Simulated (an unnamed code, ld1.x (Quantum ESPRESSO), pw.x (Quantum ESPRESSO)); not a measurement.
radium (bcc): variants of one TM potential in the solid

ld1.x (Quantum ESPRESSO) 7.5 input, shortened:

```
&input
   title='Ra', zed=88., rel=1, dft='PBE', iswitch=3,
   config='[Rn] 6d0 7s1.5 7p0.5'
 /
 &inputp
   pseudotype=2, tm=.true., lloc=0,
   nlcc=.false.
 /
3
7P  2  1   0.50   0.00  4.20  4.20  0.0
6D  3  2   0.00   0.00  4.20  4.20  0.0
7S  1  0   1.50   0.00  3.30  3.30  0.0
 &test
   configts(1)='6d0 7s1.5 7p0.5'
 /
```

Crystal test: bcc Ra in pw.x 7.5, no spin, 9³ k-points, Fermi–Dirac smearing 0.01 Ry, cutoffs set for each file from its atomic test. The reference is all-electron LAPW (unnamed code) with the same functional, mesh and smearing; V0 and B0 come from Birch–Murnaghan fits to the pressures at five volumes. Errors are pseudo minus all-electron; Δ is the rms difference of the E(V) curves that follow from these fits, minima aligned, over ±6 % about the mean V0. Mesh and smearing are coarse, so the numbers serve the comparison and aren't converged zero-temperature values; the lattice is a test structure that the element need not adopt.

All-electron: a0 = 5.221 Å (V0 = 71.15 Å³/atom), B0 = 7.5 GPa.

Base: This is a poor potential for the solid. The logarithmic derivative shows an extra or strongly shifted pseudo pole above the reference energy (s near 1.47 Ry).

A dash in a converged row means that the minimum lies outside the volumes sampled.

| change | cutoffs (Ry) | pw.x | a0 (Å) | a0 error (%) | B0 error (%) | Δ (meV/atom) | mean pressure error (GPa) |
| --- | --- | --- | --- | --- | --- | --- | --- |
| base | 35/140 | converged | 5.171 | -0.96 | -15.0 | 3.2 | -0.26 |
| all radii scaled by about 0.96 (s 3.16, p 4.02, d 4.02 bohr) | 35/140 | converged | 5.127 | -1.79 | -15.4 | 5.9 | -0.42 |
| all radii scaled by about 1.08 (s 3.56, p 4.54, d 4.54 bohr) | 35/140 | converged | 5.186 | -0.67 | -15.5 | 2.3 | -0.20 |
| all radii scaled by about 1.21 (s 4.00, p 5.08, d 5.08 bohr) | 35/140 | converged | 5.188 | -0.64 | -16.5 | 2.2 | -0.20 |
| all radii scaled by about 1.34 (s 4.42, p 5.62, d 5.62 bohr) | 35/140 | converged | 5.179 | -0.81 | -18.4 | 2.7 | -0.24 |

**Question.** Give the row for: all radii scaled by about 0.80 (s 2.64, p 3.36, d 3.36 bohr).

**Answer.** pw.x: converged; bound ghost; mean pressure error (GPa): -4.39.

Cost: 6 of the runs behind this took 1.7 to 2.1 s of wall time each (median 1.7 s), on one thread of Arm Neoverse V2. The machines were shared with other jobs.
